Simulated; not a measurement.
All numbers below come from DFT PBE, scalar-relativistic, plane waves, PAW. Settings: cutoff 420 eV, Γ-centred meshes spaced at most about 0.3 Å⁻¹, and about 0.25 Å⁻¹ or finer for metals (2π included), Gaussian smearing. Spin is collinear.

Temperature and zero-point effects are left out.

Compare these two cells of Co2W3, each relaxed at this level.

A. (parallel moments up to 0.5 μB)

```
Co W
1.0
     2.73764    0.00000    0.00000
    -1.36882    2.37087    0.00000
     0.00000    0.00000   21.77325
Co W
4 6
Direct
  0.66667 0.33333 0.90354
  0.66667 0.33333 0.09646
  0.66667 0.33333 0.28928
  0.66667 0.33333 0.71072
  0.33333 0.66667 0.80703
  0.33333 0.66667 0.00000
  0.33333 0.66667 0.19297
  0.33333 0.66667 0.38555
  0.33333 0.66667 0.61445
  0.66667 0.33333 0.50000
```

B. (parallel moments up to 1.3 μB)

```
Co W
1.0
     0.00000    2.10733   10.15457
     1.65018    0.00000   10.15457
     1.65018    2.10733    0.00000
Co W
2 3
Direct
  0.70880 0.70880 0.29120
  0.29120 0.29120 0.70880
  0.88733 0.88733 0.11267
  0.50000 0.50000 0.50000
  0.11267 0.11267 0.88733
```

Problem. Which would you expect to be lower, and how large is the difference?

Solution. B is lower, by 128 meV/atom. A has Co and W ordered on hcp sites, space group P-6m2 (No. 187), 14.1 Å³/atom and no gap on its mesh; B has space group Fmmm (No. 69), 14.1 Å³/atom and no gap. Counting all near atoms (those within 1.25 times the shortest distance at each site; a plus sign parts nearer from farther groups; a slash parts the counts of unlike sites), A has Co 12, W 12 and B has Co 12, W 12/8+6. Even the lower one lies +0.16 eV/atom against the reference forms of the elements (uncorrected), so neither is stable at this level. Both come from invented guesses. The lowest form computed isn't among them: it has Co and W ordered on fcc sites, space group I4/mmm (No. 139), 13.8 Å³/atom and lies 83 meV/atom below the best shown.

These runs have no spin–orbit coupling, which can matter for W. The magnetic state reached may not be the lowest. Cells relaxed within their symmetry can be saddle points. Some types were kept out of the candidates beforehand, so the set may lack a known form.
